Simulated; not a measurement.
The calculation used an electronic-structure code, DFT PBE, scalar-relativistic, plane waves, PAW. Settings: cutoff 420 eV, Γ-centred meshes spaced at most about 0.3 Å⁻¹, and about 0.25 Å⁻¹ or finer for metals (2π included), Gaussian smearing. No spin polarisation.

All energies are static (0 K, no zero-point motion).

Compare these two cells of Al2In3Sb2P, each relaxed at this level.

A.

```yaml
crystal:
  lattice:
    - [3.39503, -1.82098, 0.00000]
    - [3.39503, 1.82098, 0.00000]
    - [-0.15686, 0.00000, 15.63339]
  atoms:
    - { symbol: Al, position: [0.32726, 0.32726, 0.91280] }
    - { symbol: Al, position: [0.67275, 0.67275, 0.08720] }
    - { symbol: In, position: [0.31970, 0.31970, 0.64677] }
    - { symbol: In, position: [0.00000, 0.00000, 0.50000] }
    - { symbol: In, position: [0.68030, 0.68030, 0.35323] }
    - { symbol: Sb, position: [0.35827, 0.35827, 0.21030] }
    - { symbol: Sb, position: [0.64173, 0.64173, 0.78970] }
    - { symbol: P, position: [0.00000, 0.00000, 0.00000] }
```

B.

```yaml
crystal:
  lattice:
    - [4.20402, 0.00000, 0.00000]
    - [0.00000, 4.20402, 0.00000]
    - [0.00000, 0.00000, 13.69041]
  atoms:
    - { symbol: Al, position: [0.50000, 0.00000, 0.90632] }
    - { symbol: Al, position: [0.00000, 0.50000, 0.09368] }
    - { symbol: In, position: [0.00000, 0.50000, 0.64817] }
    - { symbol: In, position: [0.50000, 0.00000, 0.35183] }
    - { symbol: In, position: [0.00000, 0.00000, 0.50000] }
    - { symbol: Sb, position: [0.50000, 0.50000, 0.78790] }
    - { symbol: Sb, position: [0.50000, 0.50000, 0.21210] }
    - { symbol: P, position: [0.00000, 0.00000, 0.00000] }
```

Question: Which is lower in energy, and by how much?

Answer: B is lower, by 78 meV/atom. A has space group C2/m (No. 12), 24.2 Å³/atom and no gap on its mesh; B has space group P-4m2 (No. 115), 30.2 Å³/atom and no gap. Counting P or Sb atoms around Al and In (for each partner element, those within 1.25 times its shortest distance or 1.15 times the sum of covalent radii, where it is the nearest in units of that sum or under 1.3; the shortest distance is added where it exceeds 1.18 times the sum of covalent radii; a slash parts the counts of unlike sites), A has Al 6, In 3/6 from 5.0 Å and B has Al 4, In 2/8 from 4.9 Å. The lower one is the more open, so pressure narrows the difference. In A, Al has 3 P at 2.55–2.62 Å and 3 Sb at 2.89–2.93 Å; In on a site of symmetry m has 3 Sb at 3.11–3.13 Å and 3 In at 3.14–3.18 Å; Sb is surrounded by 3 Al at 2.89–2.93 Å and 3 In at 3.11–3.13 Å; P has 6 Al at 2.55–2.62 Å; 1 more site not described. In B, around Al lie 2 P at 2.46 Å and 2 Sb at 2.65 Å; around In on a site of symmetry 2mm lie 2 Sb at 2.84 Å and 2 In at 2.92 Å; around Sb lie 2 Al at 2.65 Å and 2 In at 2.84 Å; P has 4 Al at 2.46 Å; 1 more site not described. Origin: A, invented, then shaken at random and relaxed again; B, invented.

Spin–orbit coupling, which can matter for Sb, is left out. Cells relaxed within their symmetry can be saddle points.
